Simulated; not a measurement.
Theory: DFT PBE, scalar-relativistic, plane waves, PAW. All cells share a 420 eV cutoff and Γ-centred k meshes spaced at most about 0.3 Å⁻¹ (about 0.25 or finer for metals, 2π included). Spin is collinear in cells that carry moments; the others ran without spin or lost their moments.

Each guess is relaxed in cell and atoms at zero pressure, on a coarse mesh first where it starts far from rest and then on a converged one. The steps can't lower the symmetry of the start, but it can rise. Energies are static (0 K, no zero-point motion).

Two unrelaxed guesses for Ti₃N₂O:

A. (collinear spin from parallel moments)

```cif
data_structure
_symmetry_space_group_name_H-M 'P-6m2'
_symmetry_Int_Tables_number 187
_cell_length_a 2.9662
_cell_length_b 2.9662
_cell_length_c 9.5054
_cell_angle_alpha 90.000
_cell_angle_beta 90.000
_cell_angle_gamma 120.000
_cell_volume 72.43
loop_
_atom_site_label
_atom_site_type_symbol
_atom_site_symmetry_multiplicity
_atom_site_Wyckoff_symbol
_atom_site_fract_x
_atom_site_fract_y
_atom_site_fract_z
_atom_site_occupancy
Ti1 Ti 1 e 0.66667 0.33333 0.00000 1
Ti2 Ti 2 i 0.66667 0.33333 0.33333 1
N1 N 2 g 0.00000 0.00000 0.16667 1
O1 O 1 b 0.00000 0.00000 0.50000 1
```

B. (collinear spin from parallel moments)

```cif
data_structure
_symmetry_space_group_name_H-M 'P-3m1'
_symmetry_Int_Tables_number 164
_cell_length_a 3.2441
_cell_length_b 3.2441
_cell_length_c 7.9465
_cell_angle_alpha 90.000
_cell_angle_beta 90.000
_cell_angle_gamma 120.000
_cell_volume 72.43
loop_
_atom_site_label
_atom_site_type_symbol
_atom_site_symmetry_multiplicity
_atom_site_Wyckoff_symbol
_atom_site_fract_x
_atom_site_fract_y
_atom_site_fract_z
_atom_site_occupancy
Ti1 Ti 2 d 0.33333 0.66667 0.66667 1
Ti2 Ti 1 a 0.00000 0.00000 0.00000 1
N1 N 2 d 0.33333 0.66667 0.16667 1
O1 O 1 b 0.00000 0.00000 0.50000 1
```

Question: Which guess leads to the lower structure, and by how much?

Answer: B ends lower, by 181 meV/atom. A: P-6m2 at 12.1 Å³/atom → P-6m2 at 9.9 Å³/atom; B: P-3m1 at 12.1 Å³/atom → P-3m1 at 9.7 Å³/atom. Counting N or O atoms around Ti (for each partner element, those within 1.25 times its shortest distance or 1.15 times the sum of covalent radii, where it is the nearest in units of that sum or under 1.3), the end of A and the end of B both have Ti 6. End of A. Conventional cell: a = 2.885 Å, c = 8.208 Å. Ti on a site of symmetry -6m2 is surrounded by 6 N at 2.17 Å, 2 Ti at 2.68 Å and 6 Ti at 2.89 Å; N is surrounded by 6 Ti at 2.11–2.17 Å and 1 O at 2.72 Å; O has 6 Ti at 2.19 Å, 2 N at 2.72 Å and 6 O at 2.89 Å; 1 more site not described. End of B. Conventional cell: a = 3.004 Å, c = 7.455 Å. Ti on a site of symmetry 3m is surrounded by 3 N at 2.07 Å and 3 O at 2.20 Å; around N lie 6 Ti at 2.07–2.13 Å; O is surrounded by 6 Ti at 2.20 Å; 1 more site not described.

Ends held by symmetry can be saddle points. The magnetic state reached may not be the lowest. Some structure types and database cells were kept out of the candidates from the start, so a known form may be missing.
